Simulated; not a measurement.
## Deforming LiBr

```
Li Br
1.0
     0.00000    2.75479    2.75479
     2.75479    0.00000    2.75479
     2.75479    2.75479    0.00000
Li Br
1 1
Direct
  0.00000 0.00000 0.00000
  0.50000 0.50000 0.50000
```

Atoms are numbered in the order listed.

The structure comes from a relaxation in the same program, started in the rocksalt type, and has space group Fm-3m. Whether it is a known phase or the ground state wasn't checked.

All numbers below come from DFT, PBE, all-electron PAW with datasets made for the crystal, scalar-relativistic.

The runs use a Γ-centred 12×12×12 k mesh, Fermi–Dirac smearing of 0.08 eV, cutoff 180 eV (chosen by the program for this cell), no spin polarisation.

The unchanged cell is at 0.01 GPa, so energy changes include a term −P ΔV where the volume moves.

Semilocal functionals give too small gaps.

x, y and z are the Cartesian axes of the cell as listed; fractional coordinates follow a strain, and an engineering shear is twice the off-diagonal strain component.

Vzz stands for the principal value of largest size of the field-gradient tensor, whatever its axis.

(1) With this change (z strained by +1.5 % at fixed volume), what becomes of the energy and stress and field gradients and gap?

(2) With this change (equal xy, yz and zx engineering shear strains of -4 %), what becomes of the energy and stress and field gradients and gap?

(3) With this change (atom 2 (Br) moved by (0.0300, 0.0000, 0.0000) Å), what becomes of the energy and stress and forces and field gradients and gap?

Answers

(1) Energy change under 1 meV/atom; stress change (xx, yy, zz, yz, xz, xy) 0.20, 0.20, -0.33, 0.00, 0.00, 0.00 GPa, compression positive; Vzz in 10²¹ V/m²: Li1 0 → 0.02 (η = 0.00), Br2 0 → -0.30 (η = 0.00); gap on the k mesh 4.91 → 4.88 eV.

(2) Energy change +6 meV/atom; stress change (xx, yy, zz, yz, xz, xy) 0.06, 0.06, 0.06, 0.72, 0.72, 0.72 GPa, compression positive; Vzz in 10²¹ V/m²: Li1 0 → 0.01 (η = 0.00), Br2 0 → -3.10 (η = 0.00); gap on the k mesh 4.91 → 4.67 eV.

(3) Energy change under 1 meV/atom; stress change (xx, yy, zz, yz, xz, xy) 0.02, 0.00, 0.00, 0.00, 0.00, 0.00 GPa, compression positive; change of the force on Br2 (-0.014, 0.000, 0.000) eV/Å; Vzz in 10²¹ V/m²: Li1 0 → 0 (under 0.004), Br2 0 → -0.01 (η = 0.00); gap on the k mesh 4.91 → 4.91 eV.

Timing: 4 timed runs behind this (inputs of 2 atoms) needed 5.4 to 7.6 s of wall time each, on one thread (processor not recorded). The program was a development build.
